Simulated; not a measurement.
The guess for SiGe6 was proposed by analogy with related compounds (I4_1/amd, No. 141). Its size is a guess.

```
Si Ge
1.0
    -1.98500    1.98500   19.65000
     1.98500   -1.98500   19.65000
     1.98500    1.98500  -19.65000
Si Ge
2 12
Cartesian
  0.0000 0.0000 0.0000
  0.0000 1.9850 9.8250
  0.0000 1.9850 4.2107
  0.0000 0.0000 5.6143
  1.9850 0.0000 7.0178
  0.0000 0.0000 22.4572
  1.9850 0.0000 18.2464
  1.9850 0.0000 1.4036
  0.0000 0.0000 11.2286
  0.0000 0.0000 28.0714
  0.0000 0.0000 33.6857
  1.9850 0.0000 12.6322
  0.0000 1.9850 15.4393
  0.0000 0.0000 16.8428
```

Method: DFT PBE, scalar-relativistic, plane waves, PAW. Cutoff 420 eV, Gaussian smearing, Γ-centred meshes. Cell and atoms relax first on a coarse mesh, the cell is then made exact in the group found at 0.06 to 0.08 Å, and last on a converged mesh; the steps can't lower the symmetry of their start. No spin polarisation.

A guess keeps its type if space group and coordination stay and the shape of the cell changes little (axis ratios within about 15 %, angles within 6°); the volume may change.

**Question.** Does this structure survive the relaxation?

**Answer.** It keeps its type. The symmetry stays I4_1/amd (No. 141). The volume per atom grows by 5.3 %, from 22.1 to 23.3 Å³. The shortest distance goes from 2.43 Å (Si–Ge and Ge–Ge) to 2.44 Å (Si–Ge). The ratio c/a of the conventional cell changes by a factor of 1.00. Counting neighbours within 15 % of an atom's shortest distance, the start has Ge 4, Si 4 and the end Ge 4, Si 4.

The zero of energy is the elements' standard structures at the same level; no fitted shifts are applied.

**Question.** At what energy does it end?

**Answer.** +0.01 eV/atom. The formation energy is too near zero to say whether this cell lies below the elements.

The last run used a 10×10×10 mesh for its 14-atom cell and Gaussian smearing of 0.10 eV. Symmetry constrained the relaxation, so the result can be a saddle point.

Of two of the runs behind this (PBE cell relaxation; inputs of 14 atoms), the shorter took 5.4 min of wall time and the longer 17 min, on one thread of Arm Neoverse V2. Launch command: `dft run input.yaml --threads 1 --pin off --max-ram 2560MiB --backend cpu --events-out ev --progress --plain --runs-dir out`. The hosts were shared, and the program was a development build.
